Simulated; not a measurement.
A plane-wave DFT run (scalar-relativistic PAW potentials unless the input names others): input and command.

```yaml
crystal:
  lattice:
    - [5.6515643469, 0.0, 0.0]
    - [0.0, 5.6515643469, 0.0]
    - [0.0, 0.0, 5.6515643469]
  atoms:
    - { symbol: Ta, position: [0.0, 0.5, 0.5] }
    - { symbol: Ta, position: [0.0, 0.5, 0.0] }
    - { symbol: Ta, position: [0.5, 0.0, 0.5] }
    - { symbol: Ta, position: [0.0, 0.0, 0.5] }
    - { symbol: Ta, position: [0.5, 0.0, 0.0] }
    - { symbol: Ta, position: [0.5, 0.5, 0.0] }
    - { symbol: Be, position: [0.25, 0.25, 0.25] }
    - { symbol: Be, position: [0.25, 0.75, 0.75] }
    - { symbol: Be, position: [0.75, 0.75, 0.25] }
    - { symbol: Be, position: [0.75, 0.25, 0.75] }
basis:
  ecutwfc: 420
kpoints:
  mp_grid: { grid: [8, 8, 8] }
hamiltonian:
  xc: pbe
  pseudopotentials: { kind: nc }
scf:
  occupations: { method: gaussian, width: 0.1 }
  max_iter: 80
output:
  forces: true
  eigenvalues: true
  stress: true
relax:
  adjacent_minimum: "off"
  f_tol: 0.01
  max_steps: 80
  cell: { stress_tol: 0.05 }
magnetization:
  spin_polarized: true
  spin_orbit: true
```

```bash
dft run input.yaml --threads 1 --pin off --max-ram 2560MiB --backend cpu --events-out ev --progress --plain --runs-dir out
```

**Question.** Will this input run?

**Answer.** The program refuses it, because of spin-orbit coupling on scalar files and without noncollinear: true (magnetization: not typed → {"spin_polarized": true, "spin_orbit": true}; hamiltonian.pseudopotentials: not typed → {"kind": "nc"}). Without those keys it is accepted.

Abridged log:
```
Error: 2 input errors — fix all and re-run
  1. inconsistent input (magnetization.spin_orbit, magnetization.noncollinear): true requires noncollinear: true — spin–orbit coupling acts on 2-spinor wavefunctions; set both flags
  2. inconsistent input (magnetization.spin_orbit, hamiltonian.pseudopotentials.kind): true requires a fully-relativistic hamiltonian.pseudopotentials.kind (nc_fr or paw_fr), or kind: all_electron without datasets and paw, which then solves Dirac's equation on LAPW. paw_fr resolves this project's PAW files (source: dft) by j as it reads them
```